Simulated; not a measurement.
The elements of this relaxed trial crystal are hidden behind letters.

```
lattice vectors (Å)
   2.1875   -6.5015    0.0000
   2.1875    6.5015    0.0000
   0.0000    0.0000    4.3732
fractional positions
X 0.5000 0.5000 0.5000
Z 0.0000 0.0000 0.0000
Z 0.1685 0.8315 0.5000
Z 0.3298 0.6702 0.0000
Z 0.6702 0.3298 0.0000
Z 0.8315 0.1685 0.5000
Q 0.8349 0.1651 0.0000
Q 0.3246 0.6754 0.5000
Q 0.5000 0.5000 0.0000
Q 0.6754 0.3246 0.5000
Q 0.0000 0.0000 0.5000
Q 0.1651 0.8349 0.0000
```

Level of theory: DFT PBE, scalar-relativistic, plane waves, PAW. Settings of the last relaxation (12-atom cell): 420 eV, 10×10×8 k points, Gaussian smearing of 0.10 eV, no spin polarisation.

| Property | Result |
| --- | --- |
| Space group | Cmmm (No. 65) |
| Conventional cell | a = 4.375 Å, b = 13.003 Å, c = 4.373 Å |
| Volume per atom | 10.37 Å³ |
| Density | 7.31 g/cm³ |
| Formation energy | +0.14 eV/atom |
| Gap on the 10×10×8 mesh of the 12-atom cell | 0 eV (a metal) |

Energies are uncorrected and count from the elements' standard states at the same level.

Task: X is a p-block element of period 5, Z is a p-block element of period 4 and Q is a p-block element of period 2. Which elements are they?

Result: X = In, Z = Ga, Q = N, so the formula is InGa5N6. Density times volume gives a mean mass of 7.31 × 10.37/1.6605 = 45.7 u per atom, and this set has 45.6 u. In has 6 N at 2.19–2.28 Å; Ga on a site of symmetry mmm has 6 N at 2.15–2.19 Å; N on a site of symmetry m2m has 6 Ga at 2.14–2.19 Å; 5 more sites not described. Other sets within the hints have nearly the same mass, so mass alone doesn't settle it; this one was computed.

The zero gap may come from the functional, which often closes small gaps. A structure relaxed within its symmetry needn't be a true minimum. Another cell of InGa5N6 relaxed alike, in P-3m1, lies 20 meV/atom lower, so this cell isn't the stable form at this level.

Wall times with 12 atoms in the input, where recorded: PBE single point (3 runs), 37 s to 2.8 min each; PBE cell relaxation (3 runs), 5.2 to 17 min each. They ran on one thread of Intel Xeon at 2.5 GHz (Skylake/Cascade Lake). Launch command: `dft run input.yaml --threads 1 --pin off --max-ram 2560MiB --backend cpu --events-out ev --progress --plain --runs-dir out`. Each time covers all that its run computed. The hosts were shared with other jobs. The program was a development build.
